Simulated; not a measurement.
Method: DFT PBE, scalar-relativistic, plane waves, PAW. Cutoff 420 eV, Γ-centred meshes of about 0.25 Å⁻¹ or finer for metals and 0.3 Å⁻¹ for insulators (2π included), Gaussian smearing. No spin polarisation.

All energies are static (0 K, no zero-point motion).

Two forms of KBrF₄ were relaxed alike.

1.

```xyz
12
Lattice="3.2693 -3.9558 0.0000 3.2693 3.9558 0.0000 0.0000 0.0000 9.7446" Properties=species:S:1:pos:R:3 pbc="T T T"
K     0.0000    0.0000    0.0000
K     0.0000    0.0000    4.8723
Br    3.2693   -1.1528    2.4362
Br    3.2693    1.1528    7.3085
F     3.2693   -1.2795    0.5099
F     3.2693    1.2795    5.3822
F     3.2693    1.2795    9.2348
F     3.2693   -1.2795    4.3624
F     5.1981   -1.0777    2.4362
F     1.3404    1.0777    7.3085
F     5.1981    1.0777    7.3085
F     1.3404   -1.0777    2.4362
```

2.

```xyz
12
Lattice="-3.4667 3.4667 5.7238 3.4667 -3.4667 5.7238 3.4667 3.4667 -5.7238" Properties=species:S:1:pos:R:3 pbc="T T T"
K     0.0000    0.0000    0.0000
K     0.0000    0.0000    5.7238
Br    0.0000    3.4667    0.0000
Br    3.4667    0.0000    0.0000
F     1.0059    4.4726    1.3046
F     2.4608    1.0059    1.3046
F     2.4608   -1.0059    7.0285
F     1.0059    2.4608    7.0285
F     1.0059    2.4608    4.4192
F     2.4608   -1.0059    4.4192
F     2.4608    1.0059   -1.3046
F     1.0059    4.4726   -1.3046
```

Question: Which form is favoured at zero pressure, and by what margin per atom?

Answer: Cell 1 is lower, by 44 meV/atom. Cell 1 has space group Cmcm (No. 63), 21.0 Å³/atom and a gap of 3.37 eV on its mesh; cell 2 has space group I4/mcm (No. 140), 22.9 Å³/atom and a gap of 3.34 eV. Counting F atoms around Br and K (those within 1.25 times the shortest such distance or 1.15 times the sum of covalent radii; a plus sign parts nearer from farther groups), cell 1 has K 2+4, Br 4 and cell 2 has K 8, Br 4. In cell 1, around K lie 2 F at 2.72 Å and 4 F at 2.98 Å; around Br lie 4 F at 1.93 Å; around F on its first site lie 1 Br at 1.93 Å, 1 K at 2.72 Å and 3 F at 2.73–2.75 Å; 1 more site not described. In cell 2, K is surrounded by 8 F at 2.96 Å and 4 Br at 3.47 Å; around Br lie 4 F at 1.93 Å and 4 K at 3.47 Å; around F lie 1 Br at 1.93 Å, 1 F at 2.61 Å, 1 F at 2.85 Å and 2 K at 2.96 Å. Both come from trial cells of a structure search, whose lowest cell (I4/mcm, 19.0 Å³/atom) lies 58 meV/atom below the lower of the two. The part of the Crystallography Open Database at hand lists KBrF4 in space group No. 140, among them I4/mcm; no cell here was matched to those entries.

Weakly bound directions are ill-defined at this level, which has no dispersion term (I4/mcm), and this can change margins and order among such cells. Kohn–Sham gaps at this level usually fall short of measured ones. With atoms moved at random, cell 1 (by 37 meV/atom) fell into a lower structure. Cell 2 had no clear such test and can be a saddle point. Some types were kept out of the candidates beforehand, so the set may lack a known form.

Timing: 3 of the runs behind this (PBE cell relaxation; inputs of 12 atoms) took 2.4 to 9.8 min of wall time each, on one thread of Arm Neoverse V1. Launch command: `dft run input.yaml --threads 1 --pin off --max-ram 2560MiB --backend cpu --events-out ev --progress --plain --runs-dir out`. The hosts were shared, and the program was a development build.
